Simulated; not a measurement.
Method: DFT PBE, scalar-relativistic, plane waves, PAW. All cells share a 420 eV cutoff and Γ-centred k meshes spaced at most about 0.3 Å⁻¹ (about 0.25 or finer for metals, 2π included). No spin polarisation.

Each guess is relaxed in cell and atoms at zero pressure, on a coarse mesh first where it starts far from rest and then on a converged one. The steps can't lower the symmetry of the start, but it can rise. Energies are static (0 K, no zero-point motion).

Two unrelaxed guesses for NbAl₂B₃:

Guess 1.

```yaml
crystal:
  lattice:
    - [2.30403, -3.86056, 0.00000]
    - [2.30403, 3.86056, 0.00000]
    - [0.00000, 0.00000, 3.61844]
  atoms:
    - { symbol: Al, position: [0.00000, 0.50000, 0.50000] }
    - { symbol: Al, position: [0.50000, 0.00000, 0.50000] }
    - { symbol: Nb, position: [0.50000, 0.50000, 0.00000] }
    - { symbol: B, position: [0.16013, 0.83987, 0.00000] }
    - { symbol: B, position: [0.83987, 0.16013, 0.00000] }
    - { symbol: B, position: [0.00000, 0.00000, 0.50000] }
```

Guess 2.

```yaml
crystal:
  lattice:
    - [3.12124, 0.00000, 0.00000]
    - [0.00000, 3.12124, 0.00000]
    - [0.00000, 0.00000, 7.27187]
  atoms:
    - { symbol: Al, position: [0.00000, 0.00000, 0.02744] }
    - { symbol: Al, position: [0.00000, 0.00000, 0.46886] }
    - { symbol: Nb, position: [0.50000, 0.50000, 0.13920] }
    - { symbol: B, position: [0.00000, 0.50000, 0.54698] }
    - { symbol: B, position: [0.50000, 0.00000, 0.54698] }
    - { symbol: B, position: [0.50000, 0.50000, 0.66221] }
```

Question: Which guess leads to the lower structure, and by how much?

Answer: Guess 1 ends lower, by 82 meV/atom. Guess 1: Cmmm at 10.7 Å³/atom → Cmmm at 10.9 Å³/atom; Guess 2: P4mm at 11.8 Å³/atom → P4mm at 11.2 Å³/atom. Counting B atoms around Al and Nb (those within 1.25 times the shortest such distance or 1.15 times the sum of covalent radii; a plus sign parts nearer from farther groups; the shortest distance is added where it is long for a bond; a slash parts the counts of unlike sites), the end of guess 1 has Nb 4+4, Al 6 and the end of guess 2 has Nb 1 from 3.0 Å, Al 4/4+4. The end of guess 1 holds B–B chains (shortest 1.73 Å); the end of guess 2 holds B–B nets (shortest 1.76 Å). End of guess 1. Conventional cell: a = 4.908 Å, b = 8.946 Å, c = 2.968 Å. Around Al lie 4 B at 2.35 Å, 2 Al at 2.45 Å, 2 B at 2.55 Å, 4 Nb at 2.95 Å and 2 Al at 2.97 Å; Nb has 4 B at 2.61 Å, 4 B at 2.87 Å, 8 Al at 2.95 Å and 2 Nb at 2.97 Å; B on a site of symmetry m2m has 3 B at 1.73–1.78 Å, 4 Al at 2.35 Å and 2 Nb at 2.61 Å; 1 more site not described. End of guess 2. Conventional cell: a = 2.915 Å, c = 7.878 Å. Around Al on its first site lie 4 B at 2.34 Å, 4 B at 2.56 Å, 4 Nb at 2.76 Å and 4 Al at 2.91 Å; around Nb lie 4 Al at 2.76 Å, 4 Nb at 2.91 Å, 4 Al at 2.95 Å and 1 B at 2.95 Å; B on a site of symmetry 2mm is surrounded by 2 B at 1.76 Å, 4 B at 2.06 Å, 2 Al at 2.34 Å and 2 Al at 2.56 Å; 2 more sites not described.

Ends held by symmetry can be saddle points. Even the lowest of the cells shown lies +0.13 eV/atom against the elements. Some candidate types were left out of the draw beforehand, so a known form may be missing.
